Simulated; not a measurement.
Al3As2N, ordered on the zincblende lattice with 6 atoms a cell, 6 atoms and 44 valence electrons in a cell of about 107 Å³, was run 6 times, each time on 4 threads of Arm Neoverse V2, on a shared host. The times are single readings and vary with the host's load.

```csv
run,k mesh,irreducible k,cutoff (eV),plane waves,bands,SCF iterations,wall time,peak host memory (GiB)
"relaxation, PBE",8×8×8,95,420,2141,28,82,57 s,0.56
"relaxation, r2SCAN",8×8×8,95,500,2719,28,31,?,?
"bands, PBE",8×8×8,95,420,2085,27,8,?,?
"single point, r2SCAN",8×8×8,95,500,2719,27,8,18 s,0.72
"single point, HSE06",6×6×6,46,420,2085,27,22,3.6 min,5.3
"single point, PBE+SOC",8×8×8,95,420,2085,54,9,?,?
```

Problem. Estimate the missing times and memories.

Solution.
```json
{"run": "bands, PBE", "wall time": "9.5 s", "peak host memory (GiB)": "0.51"}
{"run": "relaxation, r2SCAN", "wall time": "65 s", "peak host memory (GiB)": "0.77"}
{"run": "single point, PBE+SOC", "wall time": "42 s", "peak host memory (GiB)": "1.4"}
```

Only the levels marked +SOC include spin-orbit coupling.
